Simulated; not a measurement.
All numbers below come from DFT PBE, scalar-relativistic, plane waves, PAW. All cells share a 420 eV cutoff and Γ-centred k meshes spaced at most about 0.3 Å⁻¹ (about 0.25 or finer for metals, 2π included). Spin is collinear in cells that carry moments; the others ran without spin or lost their moments.

All energies are static (0 K, no zero-point motion).

Two forms of TiSn₂Te₄ were relaxed alike.

A. (no moments)

```
CELL_PARAMETERS angstrom
4.60221 -6.16996 0.00000
4.60221 6.16996 0.00000
0.00000 0.00000 4.19668
ATOMIC_POSITIONS crystal
Ti 0.00000 0.00000 0.00000
Sn 0.50000 0.00000 0.50000
Sn 0.00000 0.50000 0.50000
Te 0.22964 0.77036 0.00000
Te 0.77036 0.22964 0.00000
Te 0.21157 0.21157 0.50000
Te 0.78843 0.78843 0.50000
```

B. (parallel moments up to 0.3 μB)

```
CELL_PARAMETERS angstrom
2.04449 1.18039 15.74503
-2.04449 1.18039 15.74503
0.00000 -2.36077 15.74503
ATOMIC_POSITIONS crystal
Ti 0.00000 0.00000 0.00000
Sn 0.42446 0.42446 0.42446
Sn 0.57554 0.57554 0.57554
Te 0.12746 0.12746 0.12746
Te 0.87254 0.87254 0.87254
Te 0.29957 0.29957 0.29957
Te 0.70043 0.70043 0.70043
```

Question: Which form is favoured at zero pressure, and by what margin per atom?

Answer: A is lower, by 11 meV/atom. A has space group Cmmm (No. 65), 34.0 Å³/atom and no gap on its mesh; B has space group R-3m (No. 166), 32.6 Å³/atom and no gap. Counting Te atoms around Sn and Ti (those within 1.25 times the shortest such distance or 1.15 times the sum of covalent radii, 1.27 where that leaves under three; a plus sign parts nearer from farther groups), A has Ti 6, Sn 6 and B has Ti 6, Sn 3+3. Their magnetic states differ too. In A, Ti is surrounded by 6 Te at 2.83–2.86 Å; Sn has 6 Te at 3.11–3.12 Å; Te on a site of symmetry m2m is surrounded by 1 Ti at 2.83 Å and 4 Sn at 3.12 Å; 1 more site not described. In B, Ti has 6 Te at 2.85 Å; Sn has 3 Te at 2.92 Å and 3 Te at 3.59 Å; around Te on its first site lie 3 Sn at 2.92 Å; 1 more site not described. Both come from invented guesses.

For metals, differences of a few meV/atom aren't resolved. No dispersion correction is applied, so the spacing and binding between layers, chains or molecules are poorly described (R-3m), and this can change margins and order among such cells. These runs have no spin–orbit coupling, which can matter for Te. Another magnetic order may lie lower. Cells relaxed within their symmetry can be saddle points.
